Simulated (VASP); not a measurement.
# SnGe7 (Amm2) in VASP: further runs

The runs below take SnGe7 through relaxation of cell and atoms, with PBEsol.

All numbers are computed with VASP 6.6.1; they aren't measurements. Logs are shortened: lines on timing, memory, paths and dates and some standing lists are left out, and cuts for length are marked.

**1. Starting point**

It takes space group Amm2 (No. 38, orthorhombic). Conventional cell: a = 4.072 Å, b = 8.144 Å, c = 11.518 Å, α = 90.00°, β = 90.00°, γ = 90.00°. Sn (site symmetry mm2) is surrounded by 4 Ge at 2.49 Å. Around Ge (site symmetry m) lie 4 Ge at 2.49 Å. Ge (site symmetry mm2) has 4 Ge at 2.49 Å as nearest neighbours. Ge (site symmetry mm2) has 2 Sn at 2.49 Å and 2 Ge at 2.49 Å as nearest neighbours. Around Ge (site symmetry m) lie 1 Sn at 2.49 Å and 3 Ge at 2.49 Å. Ge (site symmetry mm2) is surrounded by 4 Ge at 2.49 Å.

The cell was built by a generator and needn't be a form met in nature.

**2. Relaxation of cell and atoms, PBEsol**

Contents of INCAR:

```
PREC = Accurate
ENCUT = 600
EDIFF = 1E-6
ISMEAR = 0
SIGMA = 0.03
LREAL = F
LASPH = T
NELM = 80
ALGO = Normal
ISIF = 3
LWAVE = F
LCHARG = F
GGA = PS
IBRION = 2
NSW = 90
EDIFFG = -0.01
LUSENCCL = F
```

Contents of KPOINTS:

```
regular mesh
0
Gamma
  6 6 6
```

Contents of POSCAR:

```
SnGe7
1.0
    0.0000000000      5.7589282000     -5.7589282000
    5.7589282000      5.7589282000      0.0000000000
    5.7589282000      0.0000000000     -5.7589282000
Sn Ge
2 14
Direct
    0.5000000000      0.0000000000      0.5000000000
    0.5000000000      0.5000000000      0.5000000000
    0.0000000000      0.0000000000      0.5000000000
    0.0000000000      0.5000000000      0.5000000000
    0.5000000000      0.0000000000      0.0000000000
    0.5000000000      0.5000000000      0.0000000000
    0.0000000000      0.0000000000      0.0000000000
    0.0000000000      0.5000000000      0.0000000000
    0.3750000000      0.3750000000      0.3750000000
    0.3750000000      0.8750000000      0.3750000000
    0.8750000000      0.3750000000      0.3750000000
    0.8750000000      0.8750000000      0.3750000000
    0.3750000000      0.3750000000      0.8750000000
    0.3750000000      0.8750000000      0.8750000000
    0.8750000000      0.3750000000      0.8750000000
    0.8750000000      0.8750000000      0.8750000000
```

Potentials or basis: VASP PAW PBE potentials, release 64 (Sn_d, Ge_d).

Started as:

```bash
> cat potpaw_PBE.64/Sn_d/POTCAR potpaw_PBE.64/Ge_d/POTCAR > POTCAR
> mpirun -np 1 vasp_std > vasp.out
```

OUTCAR:

```text
PREC = Accurate
   ENCUT = 600
   EDIFF = 1E-6
   ISMEAR = 0
   LREAL = F
   LASPH = T
   NELM = 80
   ISIF = 3
   GGA = PS
   IBRION = 2
   NSW = 90
   EDIFFG = -0.01

 ion  position               nearest neighbor table
   1  0.500  0.000  0.500-   9 2.49  10 2.49  12 2.49  14 2.49
   2  0.500  0.500  0.500-   9 2.49  10 2.49  11 2.49  13 2.49
   3  0.000  0.000  0.500-  10 2.49  11 2.49  12 2.49  16 2.49
   4  0.000  0.500  0.500-   9 2.49  11 2.49  12 2.49  15 2.49
   5  0.500  0.000  0.000-  10 2.49  13 2.49  14 2.49  16 2.49
   6  0.500  0.500  0.000-   9 2.49  13 2.49  14 2.49  15 2.49
[... 8 lines left out ...]
  15  0.875  0.375  0.875-   4 2.49   6 2.49   7 2.49   8 2.49
  16  0.875  0.875  0.875-   3 2.49   5 2.49   7 2.49   8 2.49

  LATTYP: Found a face centered cubic cell.
 ALAT       =    11.5178564000

  Lattice vectors:

 A1 = (   0.0000000000,   5.7589282000,  -5.7589282000)
 A2 = (   5.7589282000,   5.7589282000,   0.0000000000)
 A3 = (   5.7589282000,   0.0000000000,  -5.7589282000)

Analysis of symmetry for initial positions (statically):
=====================================================================
 Subroutine PRICEL returns following result:

  LATTYP: Found a base centered orthorhombic cell.
 ALAT       =     8.1443543652
 B/A-ratio  =     1.4142135624
 C/A-ratio  =     0.5000000000

  Lattice vectors:

 A1 = (   2.8794641000,  -2.8794641000,   5.7589282000)
 A2 = (   2.8794641000,  -2.8794641000,  -5.7589282000)
 A3 = (   2.8794641000,   2.8794641000,   0.0000000000)

   2 primitive cells build up your supercell.

 Routine SETGRP: Setting up the symmetry group for a
 face centered cubic supercell.

 Subroutine GETGRP returns: Found  4 space group operations
 (whereof  4 operations were pure point group operations)
 out of a pool of 48 trial point group operations.

The static configuration has the point symmetry C_2v.

Analysis of symmetry for dynamics (positions and initial velocities):
=====================================================================
 Subroutine PRICEL returns following result:

  LATTYP: Found a base centered orthorhombic cell.
 ALAT       =     8.1443543652
 B/A-ratio  =     1.4142135624
 C/A-ratio  =     0.5000000000

  Lattice vectors:

 A1 = (   2.8794641000,  -2.8794641000,   5.7589282000)
 A2 = (   2.8794641000,  -2.8794641000,  -5.7589282000)
 A3 = (   2.8794641000,   2.8794641000,   0.0000000000)

   2 primitive cells build up your supercell.

 Routine SETGRP: Setting up the symmetry group for a
 face centered cubic supercell.

 Subroutine GETGRP returns: Found  4 space group operations
 (whereof  4 operations were pure point group operations)
 out of a pool of 48 trial point group operations.

The dynamic configuration has the point symmetry C_2v.

 Subroutine INISYM returns: Found  4 space group operations
 (whereof  4 operations are pure point group operations),
 and found     2 'primitive' translations

----------------------------------------------------------------------------------------

                                     Primitive cell

  volume of cell :     190.9963

  direct lattice vectors                    reciprocal lattice vectors
     2.879464100 -2.879464100  5.758928200     0.086821711 -0.086821711  0.086821711
     2.879464100 -2.879464100 -5.758928200     0.086821711 -0.086821711 -0.086821711
     2.879464100  2.879464100  0.000000000     0.173643422  0.173643422 -0.000000000

  length of vectors
     7.053217778  7.053217778  4.072177183     0.150379615  0.150379615  0.245568882

  position of ions in fractional coordinates (direct lattice)
     0.500000000  0.500000000  0.000000000
     1.000000000  0.500000000  0.500000000
     0.500000000  0.000000000  0.500000000
     0.000000000  0.000000000  0.000000000
     0.625000000  0.375000000  0.500000000
[... 27 lines left out ...]
     0.014470285  0.014470285  0.014470285     0.000000000  0.166666667  0.000000000
     0.014470285 -0.014470285 -0.014470285     0.000000000  0.000000000  0.166666667

  Length of vectors
     0.025063269  0.025063269  0.025063269

  Shift w.r.t. Gamma in fractional coordinates (k-lattice)
     0.000000000  0.000000000  0.000000000

 Subroutine IBZKPT returns following result:
 ===========================================

 Found     46 irreducible k-points:

 Following reciprocal coordinates:
            Coordinates               Weight
  0.000000  0.000000  0.000000      1.000000
  0.166667  0.000000  0.000000      4.000000
  0.000000  0.166667  0.000000      4.000000
  0.333333  0.000000  0.000000      4.000000
  0.000000  0.333333  0.000000      4.000000
  0.500000  0.000000  0.000000      2.000000
[... 16 lines left out ...]
  0.166667  0.000000 -0.166667      2.000000
 -0.166667 -0.333333 -0.166667      2.000000
 [... further k-points ...]
   k-points           NKPTS =     46   k-points in BZ     NKDIM =     46   number of bands    NBANDS=    134
   number of dos      NEDOS =    301   number of ions     NIONS =     16
   total plane-waves  NPLWV = 343000
   dimension x,y,z NGX =    70 NGY =   70 NGZ =   70
   dimension x,y,z NGXF=   140 NGYF=  140 NGZF=  140
   ions per type =               2  14
   NGX,Y,Z   is equivalent  to a cutoff of  14.29, 14.29, 14.29 a.u.
   NGXF,Y,Z  is equivalent  to a cutoff of  28.58, 28.58, 28.58 a.u.
 SYSTEM =  unknown system
   PREC   = accura    normal or accurate (medium, high low for compatibility)
   ISTART =      0    job   : 0-new  1-cont  2-samecut
   ICHARG =      2    charge: 1-file 2-atom 10-const
   ISPIN  =      1    spin polarized calculation?
   LNONCOLLINEAR =      F non collinear calculations
   LSORBIT =      F    spin-orbit coupling
   LASPH  =      T    aspherical Exc in radial PAW
   ENCUT  =  600.0 eV  44.10 Ry    6.64 a.u.  16.27 16.27 16.27*2*pi/ulx,y,z
   NELM   =     80;   NELMIN=  2; NELMDL= -5     # of ELM steps
   EDIFF  = 0.1E-05   stopping-criterion for ELM
   LREAL  =      F    real-space projection
   EDIFFG = -.1E-01   stopping-criterion for IOM
   NSW    =     90    number of steps for IOM
   IBRION =      2    ionic relax: 0-MD 1-quasi-New 2-CG
   NFREE  =      1    steps in history (QN), initial steepest desc. (CG)
   ISIF   =      3    stress and relaxation
   ISYM   =      2    0-nonsym 1-usesym 2-fastsym
   POTIM  = 0.5000    time-step for ionic-motion
   TEBEG  =    0.0;   TEEND  =   0.0 temperature during run
   PSTRESS=    0.0 pullay stress
   NELECT =     224.0000    total number of electrons
   NUPDOWN=      -1.0000    fix difference up-down
   EMIN   =  10.00;   EMAX   =-10.00  energy-range for DOS
   EFERMI =   0.00;   METHOD = LEGACY
   ISMEAR =     0;   SIGMA  =   0.03  broadening in eV -4-tet -1-fermi 0-gaus
   EFERMI_NEDOS =   21; number of points for ismear=-14 and -15
   IALGO  =     38    algorithm
   IMIX   =      4    mixing-type and parameters
     AMIX     =   0.40;   BMIX     =  1.00
     AMIX_MAG =   1.60;   BMIX_MAG =  1.00
  volume/ion in A,a.u.               =      23.87       161.11
  Fermi-wavevector in a.u.,A,eV,Ry     =   1.370269  2.589433 25.546805  1.877637
  Thomas-Fermi vector in A             =   2.496070
   LORBIT       =      0    0 simple, 1 ext, 2 COOP (PROOUT), +10 PAW based schemes
   GGA     = PS    functional components
   LHFCALC =     F    Hartree Fock is set to
   AEXX    =    0.0000 exact exchange contribution
   IVDW    =     0    specifies the selected vdW correction
   LEPSILON=     F    determine dielectric tensor
   LRPA    =     F    only Hartree local field effects (RPA)
 conjugate gradient relaxation of ions
 non-spin polarized calculation
 Gauss-broadening in eV      SIGMA  =   0.03
  energy-cutoff  :      600.00
  volume of cell :      381.99
 maximum number of plane-waves:     12778
 NGX is ok and might be reduce to    70
   NGX = 33   NGY = 33   NGZ = 33

--------------------------------------- Ionic step        1  -------------------------------------------

 number of electron     224.0000038 magnetization

 Free energy of the ion-electron system (eV)
  ---------------------------------------------------
  ext. energy  EPLUGINS =         0.00000000
  ---------------------------------------------------
  free energy    TOTEN  =       -76.62100296 eV

  energy without entropy =      -76.62100201  energy(sigma->0) =      -76.62100249

------------------------ aborting loop because EDIFF is reached ----------------------------------------

  FORCE on cell =-STRESS in cart. coord.  units (eV):
  Direction    XX          YY          ZZ          XY          YZ          ZX
  --------------------------------------------------------------------------------------
  -------------------------------------------------------------------------------------
  Total        3.9633579      3.9633579      3.8214328      0.0533072      0.0000000      0.0000000
  in kB       16.6233629     16.6233629     16.0280917      0.2235846      0.0000000      0.0000000
  external PRESSURE =      16.4249391 kB  Pullay stress =       0.0000000 kB
[... 131 lines left out ...]
  FREE ENERGIE OF THE ION-ELECTRON SYSTEM (eV)
  ---------------------------------------------------
  free  energy   TOTEN  =       -76.9981940201 eV

  energy  without entropy=      -76.9970724549  energy(sigma->0) =      -76.99763324

[... ionic steps 4 to 7 ...]

--------------------------------------- Ionic step        8  -------------------------------------------

 number of electron     223.9999952 magnetization

------------------------ aborting loop because EDIFF is reached ----------------------------------------
[... 95 lines left out ...]
--------------------------------------- Ionic step       10  -------------------------------------------

 number of electron     223.9999949 magnetization

 Free energy of the ion-electron system (eV)
  ---------------------------------------------------
  ext. energy  EPLUGINS =         0.00000000
  ---------------------------------------------------
  free energy    TOTEN  =       -77.04936288 eV

  energy without entropy =      -77.04836440  energy(sigma->0) =      -77.04886364

 E-fermi :   4.8622     XC(G=0):  -9.9168

 val. band max:        4.8618998560   @ k =   0.1667   0.0000  -0.1667
 cond. band min:       4.8710499452   @ k =   0.1667   0.0000   0.0000
 fundamental gap:      0.0091500892
 Fermi energy:         4.8621781298

 k-point     1 :       0.0000    0.0000    0.0000
  band No.  band energies     occupation
      1     -19.9755      2.00000
      2     -19.9717      2.00000
      3     -19.9634      2.00000
      4     -19.9584      2.00000
      5     -19.9532      2.00000
      6     -19.9501      2.00000
[... 3037 lines left out ...]
    123       7.2715      0.00000
    124       7.6230      0.00000

 [... further k-points ...]

 [bands above 124 left out]

------------------------ aborting loop because EDIFF is reached ----------------------------------------

  FORCE on cell =-STRESS in cart. coord.  units (eV):
  Direction    XX          YY          ZZ          XY          YZ          ZX
  --------------------------------------------------------------------------------------
  -------------------------------------------------------------------------------------
  Total        0.0673106      0.0673106      0.0739082     -0.0546983      0.0000000     -0.0000000
  in kB        0.2776534      0.2776534      0.3048680     -0.2256281      0.0000000     -0.0000000
  external PRESSURE =       0.2867249 kB  Pullay stress =       0.0000000 kB
[... 31 lines left out ...]
  FREE ENERGIE OF THE ION-ELECTRON SYSTEM (eV)
  ---------------------------------------------------
  free  energy   TOTEN  =       -77.0493628755 eV

  energy  without entropy=      -77.0483644020  energy(sigma->0) =      -77.04886364

 reached required accuracy - stopping structural energy minimisation
```

It took 2 h on 1 × NVIDIA H100 80GB with 1 thread of AMD EPYC 7R13 (Zen 3), shared host; peak memory 2.9 GiB.

Results:

```
Free energy                            : -77.0494 eV
Relaxed volume                         : 24.28 Å³/atom
Relaxed cell                           : a = 8.192 Å, b = 8.179 Å, c = 8.192 Å, α = 60.05°, β = 59.99°, γ = 60.05°
Space group after relaxing (to 0.05 Å) : Amm2 (No. 38)
Energy gained by relaxing              : 26.8 meV/atom
Ionic steps                            : 10
Pressure after relaxing                : 0.0 GPa
Largest force after relaxing           : 0.009 eV/Å
Band gap on the k mesh                 : 0.01 eV
```

Forces in eV/Å, atoms in the order of the input:
```
Sn   0.000  0.000  0.009
Sn   0.000  0.000  0.009
Ge   0.001 -0.001 -0.008
Ge   0.001 -0.001 -0.008
Ge  -0.001  0.001 -0.008
Ge  -0.001  0.001 -0.008
Ge   0.000  0.000 -0.005
Ge   0.000  0.000 -0.005
Ge   0.000  0.000  0.002
Ge   0.000  0.000  0.002
Ge   0.000  0.000  0.005
Ge   0.000  0.000  0.005
Ge   0.000  0.000  0.005
Ge   0.000  0.000  0.005
Ge   0.000  0.000  0.001
Ge   0.000  0.000  0.001
```

Step by step:
```
step  energy change (eV)  largest force (eV/Å)  pressure (GPa)  volume (Å³)
   1              0.0000                1.5541            1.64       381.99
   2             -0.3752                0.4296           -1.02       395.68
   3             -0.3772                0.3497           -1.17       396.80
   4             -0.4268                0.0586            0.02       388.13
   5             -0.4269                0.0574            0.06       388.24
   6             -0.4269                0.0551            0.03       388.49
   7             -0.4280                0.0374            0.01       388.54
   8             -0.4280                0.0336           -0.02       388.56
   9             -0.4284                0.0119            0.00       388.41
  10             -0.4284                0.0094            0.03       388.41
```

Final structure:
```yaml
crystal:
  lattice:
    - [-0.00414, 5.78747, -5.79808]
    - [5.78333, 5.78333, 0.00000]
    - [5.78747, -0.00414, -5.79808]
  atoms:
    - { symbol: Sn, position: [0.50044, 0.99956, 0.50044] }
    - { symbol: Sn, position: [0.50044, 0.49956, 0.50044] }
    - { symbol: Ge, position: [0.00028, 0.00012, 0.49949] }
    - { symbol: Ge, position: [0.00028, 0.50012, 0.49949] }
    - { symbol: Ge, position: [0.49949, 0.00012, 0.00028] }
    - { symbol: Ge, position: [0.49949, 0.50012, 0.00028] }
    - { symbol: Ge, position: [0.00045, 0.99955, 0.00045] }
    - { symbol: Ge, position: [0.00045, 0.49955, 0.00045] }
    - { symbol: Ge, position: [0.36546, 0.38454, 0.36546] }
    - { symbol: Ge, position: [0.36546, 0.88454, 0.36546] }
    - { symbol: Ge, position: [0.88843, 0.37076, 0.37006] }
    - { symbol: Ge, position: [0.88843, 0.87076, 0.37006] }
    - { symbol: Ge, position: [0.37006, 0.37076, 0.88843] }
    - { symbol: Ge, position: [0.37006, 0.87076, 0.88843] }
    - { symbol: Ge, position: [0.87539, 0.37461, 0.87539] }
    - { symbol: Ge, position: [0.87539, 0.87461, 0.87539] }
```

Caveat: the PAW data sets were made with another functional, which shifts forces and pressure a little; spin-orbit coupling is left out, which moves the levels of the heavy elements. A k mesh can miss the band edges.

**3. Relaxation of cell and atoms, PBEsol**

This run uses another cell than the first one, of 24.28 Å³/atom, 1.017 times its volume.

Edit INCAR of step 2 so:

```diff
@@ -2,3 +2,3 @@
 ENCUT = 600
-EDIFF = 1E-6
+EDIFF = 1E-7
 ISMEAR = 0
@@ -15,3 +15,3 @@
 NSW = 90
-EDIFFG = -0.01
+EDIFFG = -0.005
 LUSENCCL = F
```

KPOINTS is that of step 2.

Contents of POSCAR:

```
SnGe7                                   
1.0
   -0.0041363462      5.7874699327     -5.7980780927
    5.7833335865      5.7833335865      0.0000000000
    5.7874699327     -0.0041363462     -5.7980780927
  Sn              Ge            
     2    14
Direct
     0.5004384035716639    0.9995615964283361    0.5004384035716639
     0.5004384035716639    0.4995615964283360    0.5004384035716639
     0.0002805077686504    0.0001169616061049    0.4994855690191398
     0.0002805077686504    0.5001169616061049    0.4994855690191398
     0.4994855690191398    0.0001169616061049    0.0002805077686504
     0.4994855690191398    0.5001169616061049    0.0002805077686504
     0.0004543416130012    0.9995456583869988    0.0004543416130012
     0.0004543416130012    0.4995456583869987    0.0004543416130012
     0.3654604160169744    0.3845395839830256    0.3654604160169744
     0.3654604160169744    0.8845395839830256    0.3654604160169744
     0.8884320615029383    0.3707559496335470    0.3700560392299677
     0.8884320615029383    0.8707559496335472    0.3700560392299677
     0.3700560392299677    0.3707559496335470    0.8884320615029383
     0.3700560392299677    0.8707559496335472    0.8884320615029383
     0.8753926612776646    0.3746073387223355    0.8753926612776646
     0.8753926612776646    0.8746073387223354    0.8753926612776646
```

Potentials or basis: VASP PAW PBE potentials, release 64 (Sn_d, Ge_d).

Started as:

```bash
> cat potpaw_PBE.64/Sn_d/POTCAR potpaw_PBE.64/Ge_d/POTCAR > POTCAR
> mpirun -np 1 vasp_std > vasp.out
```

It took 83 min on 1 × NVIDIA H100 80GB with 1 thread of AMD EPYC 7R13 (Zen 3), shared host; peak memory 2.9 GiB.

It converged, with:

- Free energy: -77.0502 eV
- Relaxed volume: 24.28 Å³/atom
- Relaxed cell: a = 8.194 Å, b = 8.175 Å, c = 8.194 Å, α = 60.07°, β = 60.00°, γ = 60.07°
- Space group after relaxing (to 0.05 Å): Amm2 (No. 38)
- Energy gained by relaxing: 0.0 meV/atom
- Ionic steps: 8
- Pressure after relaxing: 0.0 GPa
- Largest force after relaxing: 0.003 eV/Å
- Band gap on the k mesh: none (metal or under the smearing width)

Forces on the atoms (eV/Å):
```
Sn   0.000  0.000 -0.001
Sn   0.000  0.000 -0.001
Ge   0.002 -0.002  0.002
Ge   0.002 -0.002  0.002
Ge  -0.002  0.002  0.002
Ge  -0.002  0.002  0.002
Ge   0.000  0.000 -0.002
Ge   0.000  0.000 -0.002
Ge   0.000  0.000  0.003
Ge   0.000  0.000  0.003
Ge   0.001 -0.001 -0.001
Ge   0.001 -0.001 -0.001
Ge  -0.001  0.001 -0.001
Ge  -0.001  0.001 -0.001
Ge   0.000  0.000 -0.003
Ge   0.000  0.000 -0.003
```

Final structure:
```
CELL_PARAMETERS angstrom
-0.00633 5.78713 -5.80037
5.78080 5.78080 0.00000
5.78713 -0.00633 -5.80037
ATOMIC_POSITIONS crystal
Sn 0.50037 0.99963 0.50037
Sn 0.50037 0.49963 0.50037
Ge 0.00035 0.00002 0.49960
Ge 0.00035 0.50002 0.49960
Ge 0.49960 0.00002 0.00035
Ge 0.49960 0.50002 0.00035
Ge 0.00054 0.99946 0.00054
Ge 0.00054 0.49946 0.00054
Ge 0.36538 0.38462 0.36538
Ge 0.36538 0.88462 0.36538
Ge 0.88833 0.37082 0.37004
Ge 0.88833 0.87082 0.37004
Ge 0.37004 0.37082 0.88833
Ge 0.37004 0.87082 0.88833
Ge 0.87539 0.37461 0.87539
Ge 0.87539 0.87461 0.87539
```

Levels at points of the mesh, in eV from the Fermi level:
| k point | band 109 | band 110 | band 111 | band 112 | band 113 | band 114 | band 115 | band 116 |
| --- | --- | --- | --- | --- | --- | --- | --- | --- |
| (0.00, 0.00, 0.00) | -1.08 | -0.62 | -0.19 | -0.14 | 0.06 | 0.07 | 0.15 | 0.17 |
| (0.50, 0.00, 0.00) | -1.01 | -0.99 | -0.63 | -0.49 | 0.17 | 0.74 | 1.12 | 1.15 |
| (0.00, 0.50, 0.00) | -0.78 | -0.78 | -0.77 | -0.77 | 0.42 | 0.42 | 1.26 | 1.26 |
| (0.50, 0.50, 0.00) | -1.42 | -1.42 | -1.28 | -1.28 | 0.93 | 0.93 | 1.74 | 1.74 |
| (0.50, 0.00, 0.50) | -1.61 | -1.59 | -1.21 | -1.02 | 0.89 | 0.98 | 1.55 | 1.58 |

Caveat: the PAW data sets were made with another functional, which shifts forces and pressure a little.

(Continued in part 2 of 2.)
